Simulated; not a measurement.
Method: DFT PBE, scalar-relativistic, plane waves, PAW. All cells share a 420 eV cutoff and Γ-centred k meshes spaced at most about 0.3 Å⁻¹ (about 0.25 or finer for metals, 2π included). Spin is collinear.

Temperature and zero-point effects are left out.

Two forms of ScTiF₅ were relaxed alike.

1. (parallel moments up to 1.3 μB)

```
CELL_PARAMETERS angstrom
3.93792 -3.99420 0.00000
3.93792 3.99420 0.00000
-3.73901 0.00000 6.57411
ATOMIC_POSITIONS crystal
Sc 0.00000 0.50000 0.50000
Sc 0.50000 0.00000 0.00000
Ti 0.50000 0.00000 0.50000
Ti 0.00000 0.50000 0.00000
F 0.84684 0.37511 0.67197
F 0.15316 0.62489 0.32803
F 0.20352 0.20496 0.46866
F 0.79648 0.79504 0.53134
F 0.37511 0.84684 0.17197
F 0.62489 0.15316 0.82803
F 0.79504 0.79648 0.03134
F 0.20496 0.20352 0.96866
F 0.30343 0.69657 0.75000
F 0.69657 0.30343 0.25000
```

2. (parallel moments up to 1.0 μB)

```
CELL_PARAMETERS angstrom
-1.91659 3.35902 4.04605
1.91659 -3.35902 4.04605
1.91659 3.35902 -4.04605
ATOMIC_POSITIONS crystal
Sc 0.50000 0.50000 0.00000
Ti 0.00000 0.00000 0.00000
F 0.74615 0.74615 0.00000
F 0.00000 0.50000 0.50000
F 0.25385 0.25385 0.00000
F 0.31547 0.00000 0.31547
F 0.68453 0.00000 0.68453
```

Task: Which would you expect to be lower, and how large is the difference?

Result: Cell 1 is lower, by 39 meV/atom. Cell 1 has space group C2/c (No. 15), 14.8 Å³/atom and a gap of 0.21 eV on its mesh; cell 2 has space group Immm (No. 71), 14.9 Å³/atom and no gap. Counting F atoms around Sc and Ti (those within 1.25 times the shortest such distance or 1.15 times the sum of covalent radii, 1.27 where that leaves under three; a plus sign parts nearer from farther groups), cell 1 has Sc 6, Ti 4+2 and cell 2 has Sc 2+4, Ti 6. In cell 1, Sc has 6 F at 1.99–2.08 Å; Ti is surrounded by 2 F at 2.03 Å, 2 F at 2.16 Å and 2 F at 2.48 Å; F on a site of symmetry 1 has 1 Sc at 2.08 Å, 1 Ti at 2.16 Å and 1 Ti at 2.48 Å; 2 more sites not described. In cell 2, around Sc lie 2 F at 1.99 Å and 4 F at 2.28 Å; around Ti lie 2 F at 1.92 Å and 4 F at 2.05–2.12 Å; F on a site of symmetry mm2 is surrounded by 1 Sc at 1.99 Å and 1 Ti at 2.05 Å; 2 more sites not described. Both come from invented guesses.

Kohn–Sham gaps at this level usually fall short of measured ones. In such compounds of Ti a zero gap at this level may well be an artefact, since no Hubbard U is applied. Another magnetic order may lie lower. Cells relaxed within their symmetry can be saddle points.
